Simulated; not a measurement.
Below is a relaxed structure of HfTiO4. The cell was found from a structure generator's guess, not taken from experiment.

Method: DFT PBE, scalar-relativistic, plane waves, PAW. Cutoff 420 eV, Γ-centred mesh, Gaussian smearing, no spin polarisation.

```cif
data_structure
_symmetry_space_group_name_H-M 'P 1'
_symmetry_Int_Tables_number 1
_cell_length_a 5.7946
_cell_length_b 5.7946
_cell_length_c 5.7946
_cell_angle_alpha 140.521
_cell_angle_beta 140.521
_cell_angle_gamma 57.063
_cell_volume 78.00
loop_
_atom_site_label
_atom_site_type_symbol
_atom_site_fract_x
_atom_site_fract_y
_atom_site_fract_z
_atom_site_occupancy
Hf1 Hf 0.00000 0.00000 0.00000 1
Ti1 Ti 0.75000 0.25000 0.50000 1
O1 O 0.21257 0.21257 0.00000 1
O2 O 0.94504 0.44504 0.50000 1
O3 O 0.55496 0.05496 0.50000 1
O4 O 0.78743 0.78743 0.00000 1
```

Formation energies are uncorrected and refer to the elements' standard structures at the same level (O₂ as a molecule).

(1) What space group does it have?

(2) How far does it lie from the elements in energy?

(3) Is it a metal?

## Answers

(1) I-4m2 (No. 119), with Hf and Ti ordered on anatase sites. Conventional cell: a = 3.914 Å, c = 10.182 Å. Around Hf lie 4 O at 2.04 Å, 2 O at 2.16 Å and 4 Ti at 3.21 Å; Ti is surrounded by 6 O at 1.99 Å and 4 Hf at 3.21 Å; O on its first site has 2 Ti at 1.99 Å and 1 Hf at 2.16 Å; around O on its second site lie 1 Ti at 1.99 Å and 2 Hf at 2.04 Å.

(2) −3.229 eV/atom. Whether it is stable depends on the other phases of the system, which aren't compared here.

(3) No, the gap on the 10×10×10 mesh is 2.22 eV.

The last run used a 10×10×10 mesh for its 6-atom cell and Gaussian smearing of 0.02 eV. These runs have no spin–orbit coupling, which can matter for Hf. Kohn–Sham gaps at this level usually fall short of measured ones. A structure relaxed within its symmetry needn't be a true minimum.

Wall times with 6 atoms in the input, where recorded: PBE single point, 70 s; PBE cell relaxation (2 runs), 5.2 to 5.4 min each. They ran on one thread of Intel Xeon at 2.5 GHz (Skylake/Cascade Lake). Launch command: `dft run input.yaml --threads 1 --pin off --max-ram 2560MiB --backend cpu --events-out ev --progress --plain --runs-dir out`. This isn't a like-for-like benchmark. The hosts were shared, so the times are rough. The program was a development build.
